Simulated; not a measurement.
## Relaxing BeSnC

These are results of an electronic-structure code, DFT PBE, scalar-relativistic, plane waves, PAW, not measurements. Cutoff 420 eV, Γ-centred k mesh, Gaussian smearing, no spin polarisation in the final step.

BeSnC was placed on the sites of a reported RbLiS cell (P4/nmm, No. 129), with Be in place of Rb, Sn in place of Li, C in place of S, at a guessed volume.

```xyz
6
Lattice="3.5967 0.0000 0.0000 0.0000 3.5967 0.0000 0.0000 0.0000 5.8983" Properties=species:S:1:pos:R:3 pbc="T T T"
Be    0.0000    1.7983    3.8787
Be    1.7983    0.0000    2.0196
Sn    0.0000    0.0000    0.0000
Sn    1.7983    1.7983    0.0000
C     0.0000    1.7983    1.0605
C     1.7983    0.0000    4.8378
```

Cell and atoms relax at zero pressure; the relaxation can't lower the symmetry of the start. After a coarse first stage the cell is made exact in the group found at 0.06 Å.

Energies over the elements count from the elements' standard structures at the same level, with no empirical corrections.

(1) Describe the relaxed structure.

(2) What are its volume, energy, density and gap?

Results:

(1) It ends in P4/mmm (No. 123). Conventional cell: a = 3.631 Å, c = 3.303 Å. Around Be lie 2 C at 1.65 Å; Sn is coordinated by 4 C at 2.57 Å (next Be at 3.05 Å); around C lie 2 Be at 1.65 Å.

```xyz
3
Lattice="3.6311 0.0000 0.0000 0.0000 3.6311 0.0000 0.0000 0.0000 3.3032" Properties=species:S:1:pos:R:3 pbc="T T T"
Be    1.8156    1.8156    1.6516
Sn    0.0000    0.0000    0.0000
C     1.8156    1.8156    0.0000
```

(2) The volume per atom is 14.52 Å³. The density is 5.33 g/cm³, the energy over the elements is 0.66 eV/atom and the gap on the 8×8×12 mesh is 0 eV (a metal).

The final run used a 8×8×12 mesh on its 6-atom cell and 0.10 eV smearing. For metals, differences of a few meV/atom aren't resolved. Symmetry constrained the relaxation, so the result can be a saddle point. The steps took of the order of 7 core-minutes in all.